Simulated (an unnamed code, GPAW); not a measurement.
## Ballistic transport through BN in line between two Pb chains, from relaxation to T(E)

Wanted: T(E) of BN in line between two Pb chains at a relaxed geometry in two programs, beside the unrelaxed structure.

Program: GPAW 26.7.0 and the unnamed code. Level of theory: unnamed-code plane waves; relaxation of the junction with the lead ends held, in the first sound run; inputs show where later runs differ. Results are calculated unless marked as measured.

**1. The structure**

The cell holds 14 atoms: 12 Pb, 1 B and 1 N. Cell: a = 9.000 Å, b = 9.000 Å, c = 37.425 Å, α = 90.0°, β = 90.0°, γ = 90.0°. Regions: left lead, 6 atoms (6 Pb); channel, 2 atoms (1 B and 1 N); right lead, 6 atoms (6 Pb). Vacuum lies along a and b. The structure is stacked along c, and the current runs across the ab planes.

**2. Relaxation**

Transmission follows bond lengths closely, so the atoms between the held lead ends are relaxed first, from a slightly shaken start that lets symmetry break.

input.yaml

```yaml
crystal:
  lattice:
    - [9.0, 0.0, 0.0]
    - [0.0, 9.0, 0.0]
    - [0.0, 0.0, 37.425]
  atoms:
    - { symbol: Pb, position: [0.5, 0.5, 0.038744155] }
    - { symbol: Pb, position: [0.5, 0.5, 0.1162324649] }
    - { symbol: Pb, position: [0.5, 0.5, 0.1937207749] }
    - { symbol: Pb, position: [0.5, 0.5, 0.2712090848] }
    - { symbol: Pb, position: [0.5023183992, 0.4967350861, 0.3474360799] }
    - { symbol: Pb, position: [0.4902500981, 0.4988225595, 0.42718579] }
    - { symbol: B, position: [0.5001102421, 0.5017061468, 0.4857607788] }
    - { symbol: "N", position: [0.4970595138, 0.5088409557, 0.5184393521] }
    - { symbol: Pb, position: [0.5012451769, 0.5091319361, 0.5737227102] }
    - { symbol: Pb, position: [0.5003809817, 0.4982937349, 0.6515707627] }
    - { symbol: Pb, position: [0.5, 0.5, 0.7287909152] }
    - { symbol: Pb, position: [0.5, 0.5, 0.8062792251] }
    - { symbol: Pb, position: [0.5, 0.5, 0.8837675351] }
    - { symbol: Pb, position: [0.5, 0.5, 0.961255845] }
kpoints:
  mp_grid: { grid: [1, 1, 2] }
hamiltonian:
  xc: pbe
scf:
  occupations: { method: fermi_dirac, width: 0.1 }
relax:
  f_tol: 0.03
  max_steps: 80
  constraints: [{ sites: [0, 1, 2, 3, 10, 11, 12, 13] }]
```

On the command line:

```sh
dft run input.yaml --threads 4 --pin off --max-ram 8192MiB --backend cpu --events-out ev --progress --plain --runs-dir out
```

Numbers of over 12 decimals in the logs are rounded to 6 here.

Log:

```text
Engine: dft, aarch64-unknown-linux-gnu
Pseudopotentials: kind: paw
Pseudopotential: Pb, paw, valence charge 14, recommended cutoff 420 eV (normal), Pb.paw
Pseudopotential: B, paw, valence charge 3, recommended cutoff 420 eV (normal), B.paw
Pseudopotential: N, paw, valence charge 5, recommended cutoff 420 eV (normal), N.paw
Functional definition: PBE
  parameter kappa = 0.804
  parameter beta = 0.066725
  exchange = pbe_x(kappa = kappa, mu = beta*pi^2/3)
  correlation = pbe_c(beta = beta)
Crystal: 14 atoms, lattice volume = 3031.425 Å³
Basis set: ecut = 420 eV, 59121 PW (Γ), exchange–correlation on 128×128×512 points (8 copies of the dense FFT grid, shifted against one another)
Bands: 106, of which v1, the nominal top of the filled ones, is band 88 counted from 1 (87 counted from 0)
Symmetry: 1 space group operations
Space group: P1 (ITA 1), of the structure as read, at distance tolerance 1.4e-4 Å
k-points: 2
Non-local potential: Pb, projectors of the file, l = 0: 2, l = 1: 2, l = 2: 2, l = 3: 2
Non-local potential: B, projectors of the file, l = 0: 2, l = 1: 2, l = 2: 1
Non-local potential: N, projectors of the file, l = 0: 2, l = 1: 2, l = 2: 1
PAW form: soft (Blöchl's): semilocal exchange-correlation on the pseudo side does not see the compensation charge
PAW one-centre angular grid: Pb, 590 points (default); XC on 64 Gauss nodes
PAW one-centre angular grid: B, 110 points (default); XC on 64 Gauss nodes
PAW one-centre angular grid: N, 110 points (default); XC on 64 Gauss nodes
Initial density: superposition of atomic densities (neutral atoms: chi_scale 0, normalization atom), corrected by the library's trained network
Initial wavefunctions: pseudopotential atomic-orbital guess
Functional: x = pbe(κ = 0.804, μ = 0.219515), c = pbe(β = 0.066725)
SCF iter   1: F=—  HF=-143400.058968 eV  |F-HF|=—  |Δ(HF+E_count)|=         —  Δρ=5.24e-3  dr2=2.22e1  ethr=1.77e-3  ⟨swp⟩=7.0  Hψ=835  notcnv=0
preconditioner: auto → LDOS  [metal: Δε(μ)=0.084 eV  Ē_g=4.226 eV  σ=0.100 eV  W_gap=0.20  n_scr=264 (ndim 8)  ℏωp=4.3 eV  f_vac=0.716  D(μ)=17.60/eV (n_scr^D=60)  β→1.0]
SCF iter   2: F=—  HF=-143399.550666 eV  |F-HF|=—  |Δ(HF+E_count)|=   5.08e-1  Δρ=3.02e-3  dr2=9.89e-1  ethr=1.77e-3  ⟨swp⟩=4.0  Hψ=472  notcnv=0
SCF iter   3: F=—  HF=-143399.457508 eV  |F-HF|=—  |Δ(HF+E_count)|=   9.32e-2  Δρ=1.27e-3  dr2=1.39e-1  ethr=5.62e-4  ⟨swp⟩=3.0  Hψ=429  notcnv=0
SCF iter   4: F=—  HF=-143399.435623 eV  |F-HF|=—  |Δ(HF+E_count)|=   2.19e-2  Δρ=2.72e-4  dr2=9.72e-3  ethr=7.89e-5  ⟨swp⟩=2.0  Hψ=364  notcnv=0
SCF iter   5: F=—  HF=-143399.436581 eV  |F-HF|=—  |Δ(HF+E_count)|=   9.59e-4  Δρ=1.31e-4  dr2=1.72e-3  ethr=5.52e-6  ⟨swp⟩=3.0  Hψ=425  notcnv=0
SCF iter   6: F=—  HF=-143399.436542 eV  |F-HF|=—  |Δ(HF+E_count)|=   3.89e-5  Δρ=4.81e-5  dr2=1.58e-4  ethr=9.75e-7  ⟨swp⟩=2.0  Hψ=385  notcnv=0
SCF iter   7: F=-143399.436535 eV  HF=-143399.436538 eV  |F-HF|=2.10e-6  |Δ(HF+E_count)|=   4.80e-6  Δρ=1.33e-5  dr2=1.53e-5  ethr=1.28e-8  ⟨swp⟩=5.0  Hψ=1013  notcnv=0
SCF 1 converged in 7 iterations: F = -143399.436535 eV  dr2 = 1.53e-5
  greatest PAW one-centre occupation: 0.980 electrons in one spin orbital (limit 2), on the Pb atom at site 8 (counted from 0), in its partial waves of l = 2
relax step   1: F+E_penalty+E_count = -143399.43653541 eV  Δ(F+E_penalty+E_count) = +0.000e0 eV  max|allowed force component| = 3.523e0 eV/Å  Δτ_max = 0.0000 Å  (7 SCF iters, dr2 threshold 2.25e-5 eV, accepted)
Initial density: handed on by an earlier stage of this run
Initial wavefunctions: those handed on with the density
iter 1 solved again at ethr=1.99e-4 eV; its pass at ethr=3.10e-3 eV (dr2=3.50e-1 eV) is discarded
SCF iter   1: F=—  HF=-143399.771414 eV  |F-HF|=—  |Δ(HF+E_count)|=         —  Δρ=2.68e-3  dr2=3.54e-1  ethr=1.99e-4  ⟨swp⟩=1.0  Hψ=925  notcnv=0
preconditioner: auto → LDOS  [metal: Δε(μ)=0.046 eV  Ē_g=3.877 eV  σ=0.100 eV  W_gap=0.11  n_scr=264 (ndim 8)  ℏωp=4.2 eV  f_vac=0.708  D(μ)=16.91/eV (n_scr^D=58)  β→1.0]
SCF iter   2: F=—  HF=-143399.731199 eV  |F-HF|=—  |Δ(HF+E_count)|=   4.02e-2  Δρ=1.40e-3  dr2=7.53e-2  ethr=1.99e-4  ⟨swp⟩=2.0  Hψ=422  notcnv=0
SCF iter   3: F=—  HF=-143399.717760 eV  |F-HF|=—  |Δ(HF+E_count)|=   1.34e-2  Δρ=3.80e-4  dr2=9.17e-3  ethr=4.28e-5  ⟨swp⟩=2.0  Hψ=422  notcnv=0
SCF iter   4: F=—  HF=-143399.716449 eV  |F-HF|=—  |Δ(HF+E_count)|=   1.31e-3  Δρ=1.08e-4  dr2=7.84e-4  ethr=5.21e-6  ⟨swp⟩=2.0  Hψ=390  notcnv=0
SCF iter   5: F=—  HF=-143399.716461 eV  |F-HF|=—  |Δ(HF+E_count)|=   1.19e-5  Δρ=3.77e-5  dr2=1.48e-4  ethr=4.46e-7  ⟨swp⟩=2.0  Hψ=391  notcnv=0
SCF iter   6: F=-143399.716468 eV  HF=-143399.716474 eV  |F-HF|=6.65e-6  |Δ(HF+E_count)|=   1.32e-5  Δρ=1.15e-5  dr2=1.19e-5  ethr=5.68e-8  ⟨swp⟩=2.5  Hψ=839  notcnv=0
SCF 2 converged in 6 iterations: F = -143399.716468 eV  dr2 = 1.19e-5
relax step   2: F+E_penalty+E_count = -143399.71646782 eV  Δ(F+E_penalty+E_count) = -2.799e-1 eV  max|allowed force component| = 8.750e-1 eV/Å  Δτ_max = 0.1941 Å  (6 SCF iters, dr2 threshold 1.00e-4 eV, accepted)
SCF iter   1: F=—  HF=-143399.893415 eV  |F-HF|=—  |Δ(HF+E_count)|=         —  Δρ=1.45e-3  dr2=1.53e-1  ethr=2.38e-3  ⟨swp⟩=5.5  Hψ=510  notcnv=0
preconditioner: auto → LDOS  [metal: Δε(μ)=0.125 eV  Ē_g=3.856 eV  σ=0.100 eV  W_gap=0.28  n_scr=264 (ndim 8)  ℏωp=4.2 eV  f_vac=0.708  D(μ)=15.63/eV (n_scr^D=38)  β→1.0]
SCF iter   2: F=—  HF=-143399.883914 eV  |F-HF|=—  |Δ(HF+E_count)|=   9.50e-3  Δρ=9.18e-4  dr2=4.25e-2  ethr=8.67e-5  ⟨swp⟩=2.0  Hψ=418  notcnv=0
SCF iter   3: F=—  HF=-143399.877563 eV  |F-HF|=—  |Δ(HF+E_count)|=   6.35e-3  Δρ=2.27e-4  dr2=3.03e-3  ethr=2.41e-5  ⟨swp⟩=2.0  Hψ=375  notcnv=0
SCF iter   4: F=—  HF=-143399.877353 eV  |F-HF|=—  |Δ(HF+E_count)|=   2.10e-4  Δρ=5.24e-5  dr2=2.10e-4  ethr=1.72e-6  ⟨swp⟩=2.0  Hψ=372  notcnv=0
SCF iter   5: F=-143399.877388 eV  HF=-143399.877398 eV  |F-HF|=1.02e-5  |Δ(HF+E_count)|=   4.44e-5  Δρ=2.32e-5  dr2=2.81e-5  ethr=2.72e-8  ⟨swp⟩=4.0  Hψ=965  notcnv=0
SCF 3 converged in 5 iterations: F = -143399.877388 eV  dr2 = 2.81e-5
relax step   3: F+E_penalty+E_count = -143399.87738756 eV  Δ(F+E_penalty+E_count) = -1.609e-1 eV  max|allowed force component| = 5.694e-1 eV/Å  Δτ_max = 0.1950 Å  (5 SCF iters, dr2 threshold 4.79e-5 eV, accepted)
[... from here on, the SCF cycles and remarks between the steps are left out ...]
relax step   4: F+E_penalty+E_count = -143400.05654765 eV  Δ(F+E_penalty+E_count) = -1.792e-1 eV  max|allowed force component| = 4.894e-1 eV/Å  Δτ_max = 0.1950 Å  (6 SCF iters, dr2 threshold 2.03e-5 eV, accepted)
relax step   5: F+E_penalty+E_count = -143400.21283689 eV  Δ(F+E_penalty+E_count) = -1.563e-1 eV  max|allowed force component| = 2.517e-1 eV/Å  Δτ_max = 0.1949 Å  (6 SCF iters, dr2 threshold 1.00e-4 eV, accepted)
relax step   6: F+E_penalty+E_count = -143400.33193144 eV  Δ(F+E_penalty+E_count) = -1.191e-1 eV  max|allowed force component| = 2.487e-1 eV/Å  Δτ_max = 0.1936 Å  (6 SCF iters, dr2 threshold 1.68e-5 eV, accepted)
relax step   7: F+E_penalty+E_count = -143400.39760864 eV  Δ(F+E_penalty+E_count) = -6.568e-2 eV  max|allowed force component| = 2.807e-1 eV/Å  Δτ_max = 0.1975 Å  (6 SCF iters, dr2 threshold 1.64e-5 eV, accepted)
relax step   8: F+E_penalty+E_count = -143400.43840823 eV  Δ(F+E_penalty+E_count) = -4.080e-2 eV  max|allowed force component| = 2.845e-1 eV/Å  Δτ_max = 0.1948 Å  (5 SCF iters, dr2 threshold 7.69e-5 eV, accepted)
relax step   9: F+E_penalty+E_count = -143400.46031128 eV  Δ(F+E_penalty+E_count) = -2.190e-2 eV  max|allowed force component| = 1.440e-1 eV/Å  Δτ_max = 0.2000 Å  (5 SCF iters, dr2 threshold 8.10e-5 eV, accepted)
relax step  10: F+E_penalty+E_count = -143400.46881627 eV  Δ(F+E_penalty+E_count) = -8.505e-3 eV  max|allowed force component| = 8.736e-2 eV/Å  Δτ_max = 0.1513 Å  (6 SCF iters, dr2 threshold 5.32e-6 eV, accepted)
relax step  11: F+E_penalty+E_count = -143400.46870761 eV  Δ(F+E_penalty+E_count) = +1.087e-4 eV  max|allowed force component| = 2.957e-1 eV/Å  Δτ_max = 0.1951 Å  (7 SCF iters, dr2 threshold 1.96e-6 eV, rejected (line search))
relax step  12: F+E_penalty+E_count = -143400.46881729 eV  Δ(F+E_penalty+E_count) = -1.013e-6 eV  max|allowed force component| = 8.713e-2 eV/Å  Δτ_max = 0.0000 Å  (8 SCF iters, accepted)
relax step  13: F+E_penalty+E_count = -143400.46874539 eV  Δ(F+E_penalty+E_count) = +7.189e-5 eV  max|allowed force component| = 2.958e-1 eV/Å  Δτ_max = 0.1951 Å  (7 SCF iters, dr2 threshold 2.79e-6 eV, rejected (line search))
relax step  14: F+E_penalty+E_count = -143400.47200292 eV  Δ(F+E_penalty+E_count) = -3.186e-3 eV  max|allowed force component| = 5.245e-2 eV/Å  Δτ_max = 0.0939 Å  (8 SCF iters, accepted)
relax step  15: F+E_penalty+E_count = -143400.47297266 eV  Δ(F+E_penalty+E_count) = -9.697e-4 eV  max|allowed force component| = 2.133e-2 eV/Å  Δτ_max = 0.0990 Å  (7 SCF iters, dr2 threshold 9.97e-7 eV, accepted)
relax step  16: F+E_penalty+E_count = -143400.47297277 eV  Δ(F+E_penalty+E_count) = -1.062e-7 eV  max|allowed force component| = 2.139e-2 eV/Å  Δτ_max = 0.0000 Å  (3 SCF iters, accepted)
SCF iter   1: F=—  HF=-143400.475313 eV  |F-HF|=—  |Δ(HF+E_count)|=         —  Δρ=5.44e-4  dr2=9.85e-3  ethr=2.99e-5  ⟨swp⟩=3.0  Hψ=508  notcnv=0
preconditioner: auto → LDOS  [metal: Δε(μ)=0.146 eV  Ē_g=3.822 eV  σ=0.100 eV  W_gap=0.34  n_scr=264 (ndim 8)  ℏωp=4.2 eV  f_vac=0.703  D(μ)=15.43/eV (n_scr^D=38)  β→1.0]
SCF iter   2: F=—  HF=-143400.473900 eV  |F-HF|=—  |Δ(HF+E_count)|=   1.41e-3  Δρ=3.55e-4  dr2=4.89e-3  ethr=5.59e-6  ⟨swp⟩=3.0  Hψ=425  notcnv=0
SCF iter   3: F=—  HF=-143400.472646 eV  |F-HF|=—  |Δ(HF+E_count)|=   1.25e-3  Δρ=8.63e-5  dr2=2.83e-4  ethr=2.78e-6  ⟨swp⟩=3.0  Hψ=381  notcnv=0
SCF iter   4: F=—  HF=-143400.472624 eV  |F-HF|=—  |Δ(HF+E_count)|=   2.21e-5  Δρ=2.08e-5  dr2=1.75e-5  ethr=1.61e-7  ⟨swp⟩=3.0  Hψ=404  notcnv=0
SCF iter   5: F=—  HF=-143400.473181 eV  |F-HF|=—  |Δ(HF+E_count)|=   5.57e-4  Δρ=4.90e-6  dr2=1.38e-6  ethr=9.96e-9  ⟨swp⟩=2.0  Hψ=395  notcnv=0
SCF iter   6: F=—  HF=-143400.473181 eV  |F-HF|=—  |Δ(HF+E_count)|=   6.26e-7  Δρ=2.05e-6  dr2=2.09e-7  ethr=7.82e-10  ⟨swp⟩=2.0  Hψ=391  notcnv=0
SCF iter   7: F=-143400.473181 eV  HF=-143400.473181 eV  |F-HF|=1.92e-9  |Δ(HF+E_count)|=   5.57e-8  Δρ=5.14e-7  dr2=1.90e-8  ethr=5.68e-11  ⟨swp⟩=5.0  Hψ=814  notcnv=0
SCF 17 converged in 7 iterations: F = -143400.473181 eV  dr2 = 1.90e-8
relax step  17: F+E_penalty+E_count = -143400.47318140 eV  Δ(F+E_penalty+E_count) = -2.086e-4 eV  max|allowed force component| = 2.866e-2 eV/Å  Δτ_max = 0.0325 Å  (7 SCF iters, accepted)
SCF converged after 7 iterations
Free energy (F): -143400.473181 eV
Harris-Foulkes:  -143400.473181 eV  (|F-HF|=1.92e-9)
Internal energy: -143399.943149 eV  (E = F + TS)
E sigma→0 (E₀):  -143400.208165 eV
Entropy (-TS):   -0.530033 eV (-37.859 meV/atom)
Fermi energy:    -2.209308 eV
--- Per-component energies (eV) ---
  E_band       = -2687.909142
  E_kinetic    = 3626.858241
  E_local      = -35135.660746  (includes V_loc(G=0)·N_el)
  E_nonlocal   = 4254.364134
  E_hartree    = 15142.297310
  E_xc         = -2715.540316
  E_vxc        = -1668.433480  (∫ρ·V_xc dr)
  E_paw        = -125078.934402  (= ΣΔE_a)
  E_vpaw       = -4049.631347  (= ΣTr[D̂ρ^β])
  E_aug_tail   = 0.000673  (compensation charges beyond the density's cutoff)
  E_ewald      = -3493.328041
  E_smearing   = -0.530033  (= −TS)
  E_closure    = 0.000000  (closes the sum)
  Σ components = -143400.473181   (vs F -143400.473181, Δ=0.00e0)
--- Forces (eV/Å), atoms counted from 1 ---
  atom   1  Pb     0.03787126     0.00385228    -0.13120042
  atom   2  Pb    -0.00133922     0.00229153    -0.01219289
  atom   3  Pb     0.01160376    -0.00074502     0.06059058
  atom   4  Pb    -0.03838967    -0.00482566     0.51086551
  atom   5  Pb    -0.00273673    -0.00642995    -0.01851115
  atom   6  Pb    -0.00026337     0.00540061     0.00027302
  atom   7  B     -0.00398146     0.01228555    -0.01922048
  atom   8  N      0.00922948    -0.00835392     0.02866405
  atom   9  Pb     0.00134248    -0.00618543    -0.00671787
  atom  10  Pb    -0.00065869    -0.00376251    -0.00348160
  atom  11  Pb    -0.00195749    -0.00102147    -0.44710227
  atom  12  Pb    -0.01774695    -0.00057404    -0.19353530
  atom  13  Pb     0.01231328     0.00184756     0.17659678
  atom  14  Pb    -0.00530843     0.00625676     0.05492390
  max |Σ_I F_I| component: 4.82e-5 eV/Å
--- Relaxed structure (17 steps of the walk, 15 accepted, 0 SCFs on fresh bases) ---
  F+E_penalty+E_count = -143400.47318140 eV   max|allowed force component| = 2.866e-2 eV/Å
  atoms:
    - { symbol: Pb, position: [0.5, 0.5, 0.038744155] }
    - { symbol: Pb, position: [0.5, 0.5, 0.1162324649] }
    - { symbol: Pb, position: [0.5, 0.5, 0.1937207749] }
    - { symbol: Pb, position: [0.5, 0.5, 0.271209] }
    - { symbol: Pb, position: [0.591752, 0.520314, 0.347122] }
    - { symbol: Pb, position: [0.383633, 0.480097, 0.411783] }
    - { symbol: B, position: [0.494142, 0.506974, 0.469935] }
    - { symbol: N, position: [0.512375, 0.515393, 0.504246] }
    - { symbol: Pb, position: [0.599230, 0.564963, 0.555995] }
    - { symbol: Pb, position: [0.535149, 0.527446, 0.651728] }
    - { symbol: Pb, position: [0.5, 0.5, 0.7287909152] }
    - { symbol: Pb, position: [0.5, 0.5, 0.8062792251] }
    - { symbol: Pb, position: [0.5, 0.5, 0.8837675351] }
    - { symbol: Pb, position: [0.5, 0.5, 0.961256] }
```

Elapsed: 2.7 min, on 4 threads of Arm Neoverse V1, shared host; peak memory 3.6 GiB.

Step by step:

| step | energy less that of the first step (eV) | largest force component (eV/Å) |
| --- | --- | --- |
| 1 | 0.0000 | 3.5226 |
| 2 | -0.2799 | 0.8750 |
| 3 | -0.4409 | 0.5694 |
| 4 | -0.6200 | 0.4894 |
| 5 | -0.7763 | 0.2517 |
| 6 | -0.8954 | 0.2487 |
| 7 | -0.9611 | 0.2807 |
| 8 | -1.0019 | 0.2845 |
| 9 | -1.0238 | 0.1440 |
| 10 | -1.0323 | 0.0874 |
| 11 | -1.0322 | 0.2957 |
| 12 | -1.0323 | 0.0871 |
| 13 | -1.0322 | 0.2958 |
| 14 | -1.0355 | 0.0524 |
| 15 | -1.0364 | 0.0213 |
| 16 | -1.0364 | 0.0214 |
| 17 | -1.0366 | 0.0287 |

Relaxation steps 11, 13 were tried and not accepted.

The atoms that moved most (Å):

| atom | dx | dy | dz | length |
| --- | --- | --- | --- | --- |
| Pb9 | 0.882 | 0.502 | -0.663 | 1.213 |
| Pb6 | -0.960 | -0.169 | -0.576 | 1.132 |
| Pb5 | 0.805 | 0.212 | -0.012 | 0.832 |
| B7 | -0.054 | 0.047 | -0.592 | 0.597 |
| N8 | 0.138 | 0.059 | -0.531 | 0.552 |
| Pb10 | 0.313 | 0.262 | 0.006 | 0.408 |

Numbers from this step:

| Property | Result |
| --- | --- |
| free energy | -143400.4732 eV |
| smearing term TS | 0.5300 eV |
| symmetry operations | 1 |

The relaxation lowered the energy of the cell by 1.04 eV.

[end of part 1 of 4]

[Logs are printed without paths, hosts, clocks, repeated set-up lines and the standing remarks that a program may print on its own settings, such as how far it seeks lower states.]

[Hosts, paths, dates, database ids (printed as entryN), source tags and the programs' standing remarks are cut or masked in the printed files.]
